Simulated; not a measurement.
# AlN: a single-point run

Wanted: a converged single-point run for AlN, and a check of what comes out. The structure is shown as the input types it. The cell is built on a prototype (rocksalt) and needn't be the phase found in nature.

Computed with an electronic-structure code (density functional or hybrid calculation with the settings of its input, plane waves (as first typed), unless a step's input says otherwise).

3 further runs of the same task are left out: 1 for a known fault of the program, 2 that didn't finish.

## (1) Starting point

It takes space group Fm-3m (No. 225, cubic). Conventional cell: a = 4.038 Å, b = 4.038 Å, c = 4.038 Å, α = 90.00°, β = 90.00°, γ = 90.00°. Al (site symmetry m-3m) is surrounded by 6 N at 2.02 Å. Around N (site symmetry m-3m) lie 6 Al at 2.02 Å.

Structure file:

```xyz
2
Lattice="0.0000 2.0189 2.0189 2.0189 0.0000 2.0189 2.0189 2.0189 0.0000" Properties=species:S:1:pos:R:3 pbc="T T T"
Al    0.0000    0.0000    0.0000
N     2.0189    2.0189    2.0189
```

## (2) Running it

Input file input.yaml:

```yaml
crystal:
  lattice:
    - [0.0, 2.0188684454, 2.0188684454]
    - [2.0188684454, 0.0, 2.0188684454]
    - [2.0188684454, 2.0188684454, 0.0]
  atoms:
    - { symbol: Al, position: [0.0, 0.0, 0.0] }
    - { symbol: "N", position: [0.5, 0.5, 0.5] }
kpoints:
  mp_grid: { grid: [8, 8, 8] }
hamiltonian:
  xc: pbe
scf:
  occupations: { method: fixed }
  n_extra_bands: 4
  convergence: { dr2_threshold: 1.0 }
  max_iter: 73
output:
  forces: true
  stress: true
  eigenvalues: true
```

Started as:

```sh
dft run input.yaml --threads 4 --pin off --max-ram 3686MiB --backend cpu --events-out ev --progress --plain --runs-dir out
```

What happens when this is run?

This run ends as converged, with warnings (force scf threshold loose, stress scf threshold loose). Its log warns: «scf.convergence.dr2_threshold = 1e0 eV is looser than this run's default, which is 1e-7 eV or tighter. The error in the forces grows as the threshold's square root ...»

The threshold asked is loose, but the program put off the close and ended at dr2 = 1.5e-13, so little accuracy was lost here.

To check: delete scf.convergence.dr2_threshold (the default then holds).

Of two timed runs behind this (inputs of 2 atoms), the shorter took 0.17 s of wall time and the longer 0.18 s, on 4 threads (processor not recorded). Among them: PBE single point, 0.17 s. The program was a development build.
